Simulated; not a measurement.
The elements of this relaxed trial crystal are hidden behind letters.

```
lattice vectors (Å)
   5.5392    0.0000    0.0000
  -2.7696    4.7971    0.0000
   0.0000    0.0000    4.6883
fractional positions
X 0.6667 0.3333 0.0000
Z 0.3333 0.6667 0.5000
Q 0.3317 0.1658 0.5000
Q 0.8342 0.1658 0.5000
Q 0.8342 0.6683 0.5000
Q 0.6613 0.8306 0.0000
Q 0.1694 0.8306 0.0000
Q 0.1694 0.3387 0.0000
```

Method: DFT PBE, scalar-relativistic, plane waves, PAW. Plane waves to 420 eV, a 6×6×8 mesh through Γ for the 8-atom cell and 0.10 eV Gaussian smearing; no spin polarisation.

```
Space group                              : P-6m2 (No. 187)
Conventional cell                        : a = 5.539 Å, c = 4.688 Å
Volume per atom                          : 15.57 Å³
Density                                  : 19.13 g/cm³
Formation energy                         : −0.02 eV/atom
Gap on the 6×6×8 mesh of the 8-atom cell : 0 eV (a metal)
```

Energies are uncorrected and count from the elements' standard states at the same level.

Question: X is a p-block element of period 4, Z is a d-block element of period 6 and Q is a d-block element of period 6. Which elements are they?

Answer: X = Ge, Z = Ir, Q = Pt, so the formula is GeIrPt6. Density times volume gives a mean mass of 19.13 × 15.57/1.6605 = 179.4 u per atom, and this set has 179.4 u. Ge is surrounded by 12 Pt at 2.77–2.84 Å; Ir has 12 Pt at 2.77–2.82 Å; Pt on its first site has 8 Pt at 2.76–2.84 Å, 2 Ir at 2.77 Å and 2 Ge at 2.84 Å; 1 more site not described. Other sets within the hints have nearly the same mass, so mass alone doesn't settle it; this one was computed.

These runs have no spin–orbit coupling, which can matter for Ir and Pt. A structure relaxed within its symmetry needn't be a true minimum. Another cell of the same search, in Fm-3m, lies 73 meV/atom lower, so this cell isn't the stable form at this level.

Wall times with 8 atoms in the input, where recorded: PBE single point, 90 s; PBE cell relaxation (3 runs), 74 s to 3.2 min each. They ran on one thread of Arm Neoverse V1. Launch command: `dft run input.yaml --threads 1 --pin off --max-ram 2560MiB --backend cpu --events-out ev --progress --plain --runs-dir out`. Each time covers all that its run computed. The hosts were shared with other jobs. The program was a development build.
